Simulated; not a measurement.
The elements of this relaxed trial crystal are hidden behind letters.

```
lattice vectors (Å)
   5.4828   -1.9046    0.0000
   5.4828    1.9046    0.0000
  -0.4270    0.0000    7.1004
fractional positions
X 0.6149 0.6149 0.9830
X 0.6182 0.6182 0.4998
X 0.9615 0.9615 0.0140
X 0.8245 0.8245 0.4980
X 0.0234 0.0234 0.3368
X 0.0392 0.0392 0.7140
Z 0.2687 0.2687 0.2199
Z 0.2845 0.2845 0.7681
Q 0.1969 0.1969 0.4957
Q 0.1585 0.1585 0.9709
```

All numbers below come from an electronic-structure code, DFT PBE, scalar-relativistic, plane waves, PAW. Settings of the last relaxation (10-atom cell): 420 eV, 10×10×6 k points, Gaussian smearing of 0.10 eV, no spin polarisation.

| Property | Result |
| --- | --- |
| Space group | Cm (No. 8) |
| Conventional cell | a = 10.966 Å, b = 3.809 Å, c = 7.113 Å, β = 93.4° |
| Volume per atom | 14.83 Å³ |
| Density | 2.82 g/cm³ |
| Energy over the elements | −0.35 eV/atom |
| Gap on the 10×10×6 mesh of the 10-atom cell | 0 eV (a metal) |

Energies are uncorrected and count from the elements' standard states at the same level.

Question: X is an s-block element of period 2, Z is a d-block element of period 5 and Q is a p-block element of period 2. Which elements are they?

Answer: X = Li, Z = Zr, Q = N, so the formula is Li3ZrN. Density times volume gives a mean mass of 2.82 × 14.83/1.6605 = 25.2 u per atom, and this set has 25.2 u. Li on its first site is surrounded by 2 N at 1.97 Å, 2 Li at 2.56 Å, 2 Li at 2.79 Å and 4 Zr at 3.00–3.12 Å; around Zr on its first site lie 2 N at 2.08–2.16 Å, 5 Li at 2.79–3.00 Å, 1 Zr at 3.23 Å, 4 Li at 3.26–3.27 Å, 3 Li at 3.44–3.59 Å and 3 Zr at 3.81–3.89 Å; N on its first site is surrounded by 3 Li at 2.09–2.15 Å, 2 Zr at 2.11–2.16 Å and 3 Li at 2.36–2.39 Å; 7 more sites not described. Other sets within the hints have nearly the same mass, so mass alone doesn't settle it; this one was computed.

This cell was reached by moving the atoms of another relaxed cell at random and relaxing again, last within the group found; it had no such test of its own. Another cell of Li3ZrN relaxed alike, in Amm2, lies 23 meV/atom lower, so this cell isn't the stable form at this level.

Wall time of the runs with 10 atoms in the input, where recorded: PBE single point (2 runs), 9.2 to 39 s each; PBE cell relaxation (3 runs), 93 s to 4.7 min each. They ran on one thread of AMD EPYC 9R45 (Zen 5). Launch command: `dft run input.yaml --threads 1 --pin off --max-ram 2560MiB --backend cpu --events-out ev --progress --plain --runs-dir out`. This isn't a like-for-like benchmark. The hosts were shared, so the times are rough. The program was a development build.
